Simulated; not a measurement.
# Zn2O polymorphs, one row open

Level of theory: DFT PBE, scalar-relativistic, plane waves, PAW. Settings: cutoff 420 eV, Γ-centred meshes spaced at most about 0.3 Å⁻¹, and about 0.25 Å⁻¹ or finer for metals (2π included), Gaussian smearing. No spin polarisation.

These are static total energies at zero pressure. Rows are sorted by volume; energies count from the lowest form computed. Coordination counts O atoms around Zn (those within 1.25 times the shortest such distance or 1.15 times the sum of covalent radii, 1.27 where that leaves under three; the shortest distance is added where it exceeds 1.18 times the sum of covalent radii; a slash parts the counts of unlike sites). The table shows 5 of 8 forms computed.

```tsv
row	form	source	atoms	coordination	V (Å³/atom)	gap on mesh (eV)	ΔE (meV/atom)
1	I4_1/amd	invented	6	Zn 4 from 2.3 Å	12.2	0	388
2	anti-cadmium chloride type, R-3m	invented	3	Zn 3	12.3	0	?
3	I4_1/amd	invented	6	Zn 1	13.1	0	213
4	R-3m	invented	3	Zn 3	13.5	0	125
5	P3m1	invented	6	Zn 1/1 from 3.0 Å/3/4	13.9	0	0
```

The cell of row 2:

```cif
data_structure
_symmetry_space_group_name_H-M 'R-3m:H'
_symmetry_Int_Tables_number 166
_cell_length_a 3.0025
_cell_length_b 3.0025
_cell_length_c 14.1312
_cell_angle_alpha 90.000
_cell_angle_beta 90.000
_cell_angle_gamma 120.000
_cell_volume 110.33
loop_
_atom_site_label
_atom_site_type_symbol
_atom_site_symmetry_multiplicity
_atom_site_Wyckoff_symbol
_atom_site_fract_x
_atom_site_fract_y
_atom_site_fract_z
_atom_site_occupancy
Zn1 Zn 6 c 0.00000 0.00000 0.76038 1
O1 O 3 a 0.00000 0.00000 0.00000 1
```

Q: How far above the lowest form does the open row lie?

A: 140 meV/atom, which puts it above row 4 and below row 3. Counting O atoms around Zn, row 2 has Zn 3 and the lowest form (row 5) has Zn 1/1 from 3.0 Å/3/4.

An observed structure of this formula, if there is one, may be missing.

For metals, differences of a few meV/atom aren't resolved. Cells relaxed within their symmetry can be saddle points. Some structure types and database cells were kept out of the candidates from the start, so a known form may be missing.

The lowest form is the one with strongly unequal Zn sites: some are bound to three or four O atoms, while others have hardly any O contact. This suggests partial segregation into ZnO-like and zinc-metal-like regions, in keeping with zinc's strong preference for the +2 state. Oxygen takes up only half of the Zn 4s electrons at this composition, and the remainder probably occupy Zn–Zn bonding bands, consistent with the absence of a gap in every row. In the anti-cadmium chloride type, double Zn layers between the O sheets allow such metal–metal bonding, but every Zn must share the same intermediate environment, at a cost of 140 meV/atom.

Coordination number alone doesn't order the energies: row 1 has four O neighbours around Zn yet lies highest, probably because contacts starting at 2.3 Å are stretched for Zn–O. Nor does density, since row 3 breaks the fall in energy with increasing volume. The ranking doesn't show that any form would survive decomposition into ZnO and Zn metal.
